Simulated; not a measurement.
# Two states of GdInAg$_{2}$

```yaml
crystal:
  lattice:
    - [7.06833, 0.00000, 0.00000]
    - [0.09477, -4.88302, 0.00000]
    - [0.00000, 0.00000, 17.21013]
  atoms:
    - { symbol: Ag, position: [0.54166, 0.76176, 0.50610] }
    - { symbol: Ag, position: [0.99131, 0.75984, 0.49740] }
    - { symbol: Gd, position: [0.24749, 0.31088, 0.49390] }
    - { symbol: In, position: [0.75826, 0.31547, 0.49448] }
```

Single point with r2SCAN, dipole correction along c with an applied field of 0.231 V/Å. Cutoff 500 eV, PAW datasets, 3×4×1 Γ-centred k mesh, fermi-dirac filling (width 0.1 eV).

State A: Gd3 up (collinear spin). State B: no moments (no spin polarisation).

Problem. Compare the two self-consistent states.

Solution. State A is lower by 1809.0 meV an atom at zero smearing; in free energy at this smearing B lies +1805.5 meV an atom from A.

```json
{"state": "A", "free energy (meV/atom)": "0.0", "largest moment in a small sphere (μB)": "7.16", "net moment (μB/cell)": "8.25", "gap on mesh (eV)": "metal", "pressure (GPa)": "-0.7", "largest force (eV/Å)": "1.12"}
{"state": "B", "free energy (meV/atom)": "1805.5", "largest moment in a small sphere (μB)": "0.00", "net moment (μB/cell)": "0.00", "gap on mesh (eV)": "metal", "pressure (GPa)": "-0.3", "largest force (eV/Å)": "1.28"}
```

Origin: a slab in vacuum, so it need not be a known compound. Caveats: the exchange-correlation potential is rough where the density is thin; the k mesh is coarse if the cell is a metal; stress is the mean over slab and vacuum; f shells without a U or exact exchange are poorly placed; open f shell without moments.

Timing: of two timed runs behind this (inputs of 4 atoms), the shorter took 55 s of wall time and the longer 78 s, on 4 threads (processor not recorded). The program was a development build.
